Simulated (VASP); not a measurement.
# Si19O15 (an interface model) in VASP: further runs

One crystal, Si19O15 (an interface model), is run at these levels: PBE; tasks: core levels.

Program: VASP 6.6.1. These are calculated values, not measurements. Logs are shortened: lines on timing, memory, paths and dates and some standing lists are left out, and cuts for length are marked.

### 1 Starting point

The cell holds a interface, 68 atoms: a = 7.680 Å, b = 7.680 Å, c = 19.869 Å, α = 101.81°, β = 89.90°, γ = 90.00°.

The cell was built by a generator and needn't be a form met in nature.

### 2 Core levels, PBE

Input file INCAR:

```
PREC = Accurate ; ENCUT = 400
EDIFF = 1E-7 ; ISMEAR = 0
SIGMA = 0.02 ; LREAL = False
LASPH = True ; NELM = 100
ALGO = Normal ; ISIF = 2
LWAVE = False ; LCHARG = False
GGA = PE ; ICORELEVEL = 1
```

Input file KPOINTS:

```
regular mesh
0
Gamma
  2 2 1
```

Input file POSCAR:

```
Si19O15
1.0
    7.6799969400      0.0000352300      0.0068515500
    0.0000352300      7.6795939000     -0.0789777700
    0.0173134200     -3.8655216700     19.4891854700
Si O
38 30
Direct
    0.3279103400      0.2377303700      0.0250998800
    0.1709329600      0.7659116300      0.0197232600
    0.7291293000      0.2427706800      0.0057920900
    0.7856863000      0.7178535700      0.0081065800
    0.2509378100      0.5132896600      0.9386390900
    0.2465874400      0.0236059800      0.9273508900
    0.7487396100      0.4489364500      0.9321915400
    0.7650480600      0.9534853100      0.9405056400
    0.4984759300      0.4477038600      0.8653605300
    0.5071008600      0.9281282700      0.8694787800
    0.0017974500      0.4352757100      0.8652516800
    0.9954331200      0.9628122600      0.8583371900
    0.5029286600      0.6523039100      0.7915390500
    0.4924134600      0.1528522900      0.8010983400
    0.0050920500      0.6621046600      0.7992778300
    0.9892001300      0.1624827800      0.7852228900
    0.7604855800      0.6277524900      0.7251655300
    0.7288522800      0.1167650800      0.7226381300
    0.2454119600      0.6086149200      0.7247152700
    0.2545963700      0.1212912900      0.7240824600
    0.7465224200      0.8297287800      0.6480352900
    0.7462061500      0.3389420000      0.6591803800
    0.2479007600      0.8311261300      0.6604795200
    0.2520428100      0.3252213800      0.6474985800
    0.0125601000      0.8399046100      0.5864904600
    0.9850316200      0.2504935000      0.5864928300
    0.4824693800      0.7509492700      0.5856434300
    0.5138718300      0.3425979000      0.5840237600
    0.0188501800      0.2915567000      0.1225097000
    0.4868627000      0.7996969600      0.1216325200
    0.2476097000      0.5956491500      0.2108289500
    0.7481342100      0.0934448800      0.2077964900
    0.4991337900      0.3903045700      0.2971805800
    0.9979728400      0.8937148400      0.2975111900
    0.7485980600      0.6881079700      0.3853394100
    0.2482435300      0.1892618800      0.3854156600
    0.9993615200      0.4858237500      0.4733142700
    0.4979832900      0.9866406900      0.4729106700
    0.2759761700      0.4331614000      0.0109652900
    0.1282349700      0.9232121200      0.9795560200
    0.0843556000      0.4819673500      0.1692678500
    0.9085816600      0.1639267400      0.1646199200
    0.5880144000      0.9754037200      0.1654290200
    0.4103321900      0.6630906200      0.1680304300
    0.3426235500      0.4646694600      0.2548980900
    0.1541342100      0.7752197800      0.2543496700
    0.8448575400      0.9651497500      0.2526513100
    0.6510236800      0.2706393900      0.2515511100
    0.5965621600      0.5670839100      0.3411227100
    0.4046592900      0.2589216400      0.3416247800
    0.0925126200      0.0722371700      0.3417713100
    0.9021812800      0.7627191300      0.3417125900
    0.8412058900      0.5500745800      0.4283865600
    0.6543419100      0.8714785900      0.4279141600
    0.3385347800      0.0497878000      0.4283642400
    0.1577529800      0.3748262100      0.4280076600
    0.2035168300      0.2035857500      0.0891076300
    0.8830767900      0.3204993900      0.0622113200
    0.6317370500      0.7082239900      0.0653264900
    0.3147122200      0.8438503600      0.0793489100
    0.5365273900      0.2407143200      0.0457807200
    0.9760977400      0.7283683500      0.0498773600
    0.0631764200      0.6732325100      0.5221250300
    0.9357747800      0.3495961000      0.5221137900
    0.9998354000      0.0302031300      0.5580078900
    0.5657627600      0.1748044100      0.5201849300
    0.4320439400      0.8547804400      0.5229086700
    0.4955657800      0.5314481400      0.5549410500
```

Potentials or basis: VASP PAW PBE potentials, release 64 (Si, O).

Launch:

```bash
$ cat potpaw_PBE.64/Si/POTCAR potpaw_PBE.64/O/POTCAR > POTCAR
$ mpirun -np 1 vasp_std > vasp.out
```

OUTCAR:

```text
PREC = Accurate
   ENCUT = 400
   EDIFF = 1E-7
   ISMEAR = 0
   LREAL = False
   LASPH = True
   NELM = 100
   ISIF = 2
   GGA = PE

 ion  position               nearest neighbor table
   1  0.328  0.238  0.025-  39 1.63  57 1.65  61 1.65   6 2.36  29 3.03   5 3.04   3 3.11
   2  0.171  0.766  0.020-  40 1.61  60 1.64  62 1.66   5 2.34   4 2.99   6 3.02  30 3.14
   3  0.729  0.243  0.006-  58 1.66  61 1.68   8 2.35   7 2.37   1 3.11
   4  0.786  0.718  0.008-  59 1.65  62 1.68   7 2.31   8 2.47   2 2.99
   5  0.251  0.513  0.939-  39 1.69   2 2.34   9 2.38  11 2.41   1 3.04
   6  0.247  0.024  0.927-  40 1.68  10 2.35   1 2.36  12 2.36   2 3.02
   7  0.749  0.449  0.932-   4 2.31   9 2.34  11 2.34   3 2.37
   8  0.765  0.953  0.941-   3 2.35  12 2.42  10 2.42   4 2.47
   9  0.498  0.448  0.865-   7 2.34  13 2.36  14 2.36   5 2.38
  10  0.507  0.928  0.869-   6 2.35  13 2.35  14 2.41   8 2.42
  11  0.002  0.435  0.865-   7 2.34  16 2.36  15 2.38   5 2.41
  12  0.995  0.963  0.858-  16 2.32   6 2.36  15 2.37   8 2.42
[... 12 lines left out ...]
  25  0.013  0.840  0.586-  63 1.66  65 1.67  23 2.34  21 2.39
  26  0.985  0.250  0.586-  64 1.66  65 1.67  22 2.35  24 2.39
  27  0.482  0.751  0.586-  67 1.66  68 1.67  23 2.33  21 2.39  28 3.14
  28  0.514  0.343  0.584-  66 1.66  68 1.67  22 2.33  24 2.39  27 3.14  38 3.15
  29  0.019  0.292  0.123-  58 1.64  41 1.64  42 1.65  57 1.65   1 3.03
  30  0.487  0.800  0.122-  59 1.63  60 1.64  44 1.64  43 1.64   2 3.14
  31  0.248  0.596  0.211-  45 1.64  46 1.64  41 1.65  44 1.65
  32  0.748  0.093  0.208-  48 1.64  47 1.64  42 1.65  43 1.65
  33  0.499  0.390  0.297-  45 1.64  49 1.64  48 1.64  50 1.64
  34  0.998  0.894  0.298-  46 1.64  47 1.64  52 1.64  51 1.64
  35  0.749  0.688  0.385-  49 1.63  52 1.63  54 1.65  53 1.65
  36  0.248  0.189  0.385-  50 1.63  51 1.64  55 1.65  56 1.65
  37  0.999  0.486  0.473-  63 1.64  64 1.64  56 1.64  53 1.64
  38  0.498  0.987  0.473-  67 1.64  66 1.64  54 1.64  55 1.64  28 3.15
  39  0.276  0.433  0.011-   1 1.63   5 1.69
  40  0.128  0.923  0.980-   2 1.61   6 1.68
  41  0.084  0.482  0.169-  29 1.64  31 1.65
  42  0.909  0.164  0.165-  29 1.65  32 1.65
  43  0.588  0.975  0.165-  30 1.64  32 1.65
  44  0.410  0.663  0.168-  30 1.64  31 1.65
[... 22 lines left out ...]
  67  0.432  0.855  0.523-  38 1.64  27 1.66
  68  0.496  0.531  0.555-  28 1.67  27 1.67

  LATTYP: Found a triclinic cell.
 ALAT       =    10.8611601543
 B/A-ratio  =     0.7071067812
 C/A-ratio  =     2.5016667510
 COS(alpha) =     0.0012764544
 COS(beta)  =     0.4946948501
 COS(gamma) =     0.7071067811

  Lattice vectors:

 A1 = (  -7.6800321700,  -7.6796291300,   0.0721262200)
 A2 = (  -7.6799969400,  -0.0000352300,  -0.0068515500)
 A3 = (  -0.0174191100, -19.1732600300, -19.2522521600)

Analysis of symmetry for initial positions (statically):
=====================================================================
 Subroutine PRICEL returns:
 Original cell was already a primitive cell.

 Routine SETGRP: Setting up the symmetry group for a
 triclinic supercell.

 Subroutine GETGRP returns: Found  1 space group operations
 (whereof  1 operations were pure point group operations)
 out of a pool of  2 trial point group operations.

The static configuration has the point symmetry C_1 .

Analysis of symmetry for dynamics (positions and initial velocities):
=====================================================================
 Subroutine PRICEL returns:
 Original cell was already a primitive cell.

 Routine SETGRP: Setting up the symmetry group for a
 triclinic supercell.

 Subroutine GETGRP returns: Found  1 space group operations
 (whereof  1 operations were pure point group operations)
 out of a pool of  2 trial point group operations.

The dynamic configuration has the point symmetry C_1 .

 Subroutine INISYM returns: Found  1 space group operations
 (whereof  1 operations are pure point group operations),
[... 181 lines left out ...]
 Found      4 irreducible k-points:

 Following reciprocal coordinates:
            Coordinates               Weight
  0.000000  0.000000  0.000000      1.000000
  0.500000  0.000000 -0.000000      1.000000
 -0.000000  0.500000  0.000000      1.000000
  0.500000  0.500000  0.000000      1.000000
   k-points           NKPTS =      4   k-points in BZ     NKDIM =      4   number of bands    NBANDS=    201
   number of dos      NEDOS =    301   number of ions     NIONS =     68
   total plane-waves  NPLWV = 350000
   dimension x,y,z NGX =    50 NGY =   50 NGZ =  140
   dimension x,y,z NGXF=   100 NGYF=  100 NGZF=  280
   ions per type =              38  30
   NGX,Y,Z   is equivalent  to a cutoff of  10.82, 10.82, 11.71 a.u.
   NGXF,Y,Z  is equivalent  to a cutoff of  21.65, 21.65, 23.43 a.u.
 SYSTEM =  unknown system
   PREC   = accura    normal or accurate (medium, high low for compatibility)
   ISTART =      0    job   : 0-new  1-cont  2-samecut
   ICHARG =      2    charge: 1-file 2-atom 10-const
   ISPIN  =      1    spin polarized calculation?
   LNONCOLLINEAR =      F non collinear calculations
   LSORBIT =      F    spin-orbit coupling
   LASPH  =      T    aspherical Exc in radial PAW
   ENCUT  =  400.0 eV  29.40 Ry    5.42 a.u.  12.52 12.52 32.40*2*pi/ulx,y,z
   NELM   =    100;   NELMIN=  2; NELMDL= -5     # of ELM steps
   EDIFF  = 0.1E-06   stopping-criterion for ELM
   LREAL  =      F    real-space projection
   EDIFFG = 0.1E-05   stopping-criterion for IOM
   NSW    =      0    number of steps for IOM
   IBRION =     -1    ionic relax: 0-MD 1-quasi-New 2-CG
   NFREE  =      0    steps in history (QN), initial steepest desc. (CG)
   ISIF   =      2    stress and relaxation
   ISYM   =      2    0-nonsym 1-usesym 2-fastsym
   POTIM  = 0.5000    time-step for ionic-motion
   TEBEG  =    0.0;   TEEND  =   0.0 temperature during run
   PSTRESS=    0.0 pullay stress
   NELECT =     332.0000    total number of electrons
   NUPDOWN=      -1.0000    fix difference up-down
   EMIN   =  10.00;   EMAX   =-10.00  energy-range for DOS
   EFERMI =   0.00;   METHOD = LEGACY
   ISMEAR =     0;   SIGMA  =   0.02  broadening in eV -4-tet -1-fermi 0-gaus
   EFERMI_NEDOS =   21; number of points for ismear=-14 and -15
   IALGO  =     38    algorithm
   IMIX   =      4    mixing-type and parameters
     AMIX     =   0.40;   BMIX     =  1.00
     AMIX_MAG =   1.60;   BMIX_MAG =  1.00
  volume/ion in A,a.u.               =      16.87       113.84
  Fermi-wavevector in a.u.,A,eV,Ry     =   1.082893  2.046371 15.954972  1.172657
  Thomas-Fermi vector in A             =   2.218946
   LORBIT       =      0    0 simple, 1 ext, 2 COOP (PROOUT), +10 PAW based schemes
   GGA     = PE    functional components
   LHFCALC =     F    Hartree Fock is set to
   AEXX    =    0.0000 exact exchange contribution
   IVDW    =     0    specifies the selected vdW correction
   LEPSILON=     F    determine dielectric tensor
   LRPA    =     F    only Hartree local field effects (RPA)
 non-spin polarized calculation
 Gauss-broadening in eV      SIGMA  =   0.02
  energy-cutoff  :      400.00
  volume of cell :     1147.11
 maximum number of plane-waves:     20859
   NGX = 25   NGY = 25   NGZ = 65

 number of electron     331.9999980 magnetization

 Free energy of the ion-electron system (eV)
  ---------------------------------------------------
  ext. energy  EPLUGINS =         0.00000000
  ---------------------------------------------------
  free energy    TOTEN  =      -471.34042948 eV

  energy without entropy =     -471.34042948  energy(sigma->0) =     -471.34042948

 the core state eigenenergies are
   1-  1s  -1777.5234  2s   -131.1401  2p    -87.1873
   2-  1s  -1777.4092  2s   -131.0499  2p    -87.0955
   3-  1s  -1777.3737  2s   -130.9917  2p    -87.0396
   4-  1s  -1777.3616  2s   -130.9835  2p    -87.0313
   5-  1s  -1776.5439  2s   -130.3829  2p    -86.4171
   6-  1s  -1776.2415  2s   -130.1480  2p    -86.1777
[... 60 lines left out ...]
  67-  1s   -502.7707
  68-  1s   -502.9111

 E-fermi :   3.8564     XC(G=0):  -8.6690

 val. band max:        3.7358290842   @ k =   0.0000   0.0000   0.0000
 cond. band min:       4.7931710538   @ k =   0.0000   0.0000   0.0000
 fundamental gap:      1.0573419696
 Fermi energy:         3.8564145202

 k-point     1 :       0.0000    0.0000    0.0000
  band No.  band energies     occupation
      1     -17.9395      2.00000
      2     -17.7222      2.00000
      3     -17.4268      2.00000
      4     -17.4156      2.00000
      5     -17.3887      2.00000
      6     -17.2506      2.00000
[... 193 lines left out ...]
    200       8.6126      0.00000
    201       8.7630      0.00000

 k-point     2 :       0.5000    0.0000   -0.0000
  band No.  band energies     occupation
      1     -17.7589      2.00000
      2     -17.7437      2.00000
      3     -17.6136      2.00000
      4     -17.5689      2.00000
      5     -17.3670      2.00000
      6     -17.3118      2.00000
[... 9 lines left out ...]
     16     -16.3966      2.00000
     17     -16.3927      2.00000

------------------------ aborting loop because EDIFF is reached ----------------------------------------

  FORCE on cell =-STRESS in cart. coord.  units (eV):
  Direction    XX          YY          ZZ          XY          YZ          ZX
  --------------------------------------------------------------------------------------
  -------------------------------------------------------------------------------------
  Total      -35.7660679    -27.2445080    -17.9808639      0.0329074     -0.4474076     -0.0101815
  in kB      -49.9546475    -38.0525418    -25.1139634      0.0459619     -0.6248965     -0.0142206
  external PRESSURE =     -37.7070509 kB  Pullay stress =       0.0000000 kB

 VOLUME and BASIS-vectors are now :
 -----------------------------------------------------------------------------
  energy-cutoff  :      400.00
  volume of cell :     1147.11
      direct lattice vectors                 reciprocal lattice vectors
     7.679996940  0.000035230  0.006851550     0.130208489 -0.000001791 -0.000116027
     0.000035230  7.679593900 -0.078977770    -0.000023687  0.130481371  0.025879941
     0.017313420 -3.865521670 19.489185470    -0.000045872  0.000528762  0.051415424

 POSITION                                       TOTAL-FORCE (eV/Angst)
 -----------------------------------------------------------------------------------
      2.51879      1.72866      0.47265         0.003022     -0.058672      0.019067
      1.31313      5.80566      0.32507         0.011785     -0.042801      0.019517
      5.59982      1.84202      0.09871         0.017228      0.006850     -0.011222
      6.03423      5.48152      0.10668        -0.018174     -0.028018     -0.020505
      1.94347      0.31354     18.25449        -0.010732      0.035824     -0.015315
      1.90985     -3.40340     18.07314         0.006349      0.028527     -0.018661
[... 60 lines left out ...]
      3.32718      4.54307     10.12652         0.006933     -0.000035      0.009728
      3.81557      1.93619     10.77677         0.000819     -0.000074      0.011444
 -----------------------------------------------------------------------------------
    total drift:                               -0.003390      0.002717     -0.001687

  FREE ENERGIE OF THE ION-ELECTRON SYSTEM (eV)
  ---------------------------------------------------
  free  energy   TOTEN  =      -471.3404294801 eV

  energy  without entropy=     -471.3404294801  energy(sigma->0) =     -471.34042948
```

Wall time 34 min (1 thread of Intel Xeon 6975P-C (Granite Rapids), shared host); peak memory 0.92 GiB.

Results:

| Quantity | Value |
| --- | --- |
| Free energy | -471.3404 eV |
| Largest force | 0.062 eV/Å |
| Band gap on the k mesh | 1.06 eV, direct |

Forces in eV/Å, atoms in the order of the input:
```
Si   0.003 -0.059  0.019
Si   0.012 -0.043  0.020
Si   0.017  0.007 -0.011
Si  -0.018 -0.028 -0.021
Si  -0.011  0.036 -0.015
Si   0.006  0.029 -0.019
Si   0.003  0.006  0.001
Si  -0.005  0.009  0.002
Si   0.002 -0.007  0.001
Si   0.004 -0.010  0.002
Si  -0.005  0.002 -0.001
Si   0.005 -0.001  0.001
Si  -0.007  0.005 -0.001
Si  -0.007  0.012 -0.002
Si   0.002 -0.002 -0.001
Si  -0.002 -0.002  0.004
Si   0.003 -0.008  0.002
Si   0.007  0.007  0.001
Si   0.004 -0.001 -0.002
Si   0.003 -0.003 -0.003
Si  -0.011 -0.004  0.001
Si  -0.003  0.003  0.002
Si  -0.003  0.002  0.001
Si  -0.002  0.002  0.005
Si   0.023 -0.003  0.007
Si  -0.006  0.005  0.008
Si  -0.008  0.008  0.012
Si   0.012 -0.010  0.009
Si  -0.014 -0.008  0.017
Si   0.007  0.001  0.023
Si  -0.001  0.001  0.009
Si   0.004  0.008 -0.003
Si   0.002  0.000 -0.005
Si   0.001  0.005 -0.001
Si  -0.002 -0.002 -0.002
Si  -0.002 -0.003 -0.006
Si  -0.005  0.004 -0.021
Si  -0.001  0.003 -0.022
O   -0.006  0.024 -0.009
O   -0.008  0.042 -0.033
O    0.013 -0.002 -0.002
O   -0.007  0.006 -0.004
O    0.006 -0.008 -0.008
O   -0.007  0.006 -0.005
O    0.008  0.005  0.001
O   -0.005 -0.005 -0.001
O    0.008  0.002  0.003
O   -0.008 -0.003  0.002
O    0.006 -0.006  0.002
O   -0.003  0.006  0.000
O    0.003 -0.005  0.001
O   -0.005  0.005  0.000
O    0.006  0.007  0.004
O   -0.008 -0.012  0.006
O    0.007  0.007  0.004
O   -0.007 -0.010  0.006
O    0.000 -0.009 -0.011
O   -0.006 -0.010 -0.013
O    0.002  0.008 -0.011
O   -0.005 -0.004 -0.007
O    0.004 -0.005 -0.011
O    0.007 -0.003  0.003
O   -0.007  0.002  0.013
O    0.005 -0.002  0.010
O    0.000 -0.001  0.013
O   -0.005  0.001  0.016
O    0.007  0.000  0.010
O    0.001  0.000  0.011
```

Levels at points of the mesh, in eV from the valence-band top:
```tsv
k point	band 164	band 165	band 166	band 167	band 168	band 169
(0.00, 0.00, 0.00)	-0.57	-0.19	0.00	1.06	1.17	1.31
(0.50, 0.00, 0.00)	-0.73	-0.59	-0.16	1.30	1.71	1.74
(0.00, 0.50, 0.00)	-0.85	-0.20	-0.16	1.39	1.50	1.81
(0.50, 0.50, 0.00)	-1.09	-0.98	-0.95	1.67	1.75	2.14
```

Core levels (eV, on the scale of the bands):
| atom | levels |
| --- | --- |
| 1 Si | 1s -1777.5, 2s -131.1, 2p -87.2 |
| 2 Si | 1s -1777.4, 2s -131.0, 2p -87.1 |
| 3 Si | 1s -1777.4, 2s -131.0, 2p -87.0 |
| 4 Si | 1s -1777.4, 2s -131.0, 2p -87.0 |
| 5 Si | 1s -1776.5, 2s -130.4, 2p -86.4 |
| 6 Si | 1s -1776.2, 2s -130.1, 2p -86.2 |

Caveat: the cutoff is under 1.25 times the usual one of these potentials, so pressure, stress and relaxed cells hold a basis-set (Pulay) error.

[end of part 1 of 2]
